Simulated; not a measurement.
Level of theory: DFT PBE, scalar-relativistic, plane waves, PAW. All cells share a 420 eV cutoff and Γ-centred k meshes spaced at most about 0.3 Å⁻¹ (2π included). No spin polarisation.

All energies are static (0 K, no zero-point motion).

Task: Order these relaxed structures of LaTlCl4 by energy, lowest first, with the energy over the lowest of them.
A.

```cif
data_structure
_symmetry_space_group_name_H-M 'Cmmm'
_symmetry_Int_Tables_number 65
_cell_length_a 9.9936
_cell_length_b 10.3682
_cell_length_c 4.4629
_cell_angle_alpha 90.000
_cell_angle_beta 90.000
_cell_angle_gamma 90.000
_cell_volume 462.42
loop_
_atom_site_label
_atom_site_type_symbol
_atom_site_symmetry_multiplicity
_atom_site_Wyckoff_symbol
_atom_site_fract_x
_atom_site_fract_y
_atom_site_fract_z
_atom_site_occupancy
La1 La 2 c 0.50000 0.00000 0.50000 1
Tl1 Tl 2 a 0.00000 0.00000 0.00000 1
Cl1 Cl 4 h 0.77360 0.00000 0.50000 1
Cl2 Cl 4 i 0.50000 0.82683 0.00000 1
```

B.

```cif
data_structure
_symmetry_space_group_name_H-M 'R-3m:H'
_symmetry_Int_Tables_number 166
_cell_length_a 5.0724
_cell_length_b 5.0724
_cell_length_c 25.7265
_cell_angle_alpha 90.000
_cell_angle_beta 90.000
_cell_angle_gamma 120.000
_cell_volume 573.25
loop_
_atom_site_label
_atom_site_type_symbol
_atom_site_symmetry_multiplicity
_atom_site_Wyckoff_symbol
_atom_site_fract_x
_atom_site_fract_y
_atom_site_fract_z
_atom_site_occupancy
La1 La 3 a 0.00000 0.00000 0.00000 1
Tl1 Tl 3 b 0.33333 0.66667 0.16667 1
Cl1 Cl 6 c 0.66667 0.33333 0.22544 1
Cl2 Cl 6 c 0.33333 0.66667 0.30640 1
```

Result: B (0 meV/atom), A (21 meV/atom). Forms: B R-3m; A Cmmm. Counting Cl atoms around La and Tl (those within 1.25 times the shortest such distance or 1.15 times the sum of covalent radii; a plus sign parts nearer from farther groups; the shortest distance is added where it is long for a bond): B has La 8, Tl 6+2 from 3.3 Å; A has La 6, Tl 6 from 3.2 Å. Both come from invented guesses.

These runs have no spin–orbit coupling, which can matter for Tl. Cells relaxed within their symmetry can be saddle points. Some types were kept out of the candidates beforehand, so the set may lack a known form.
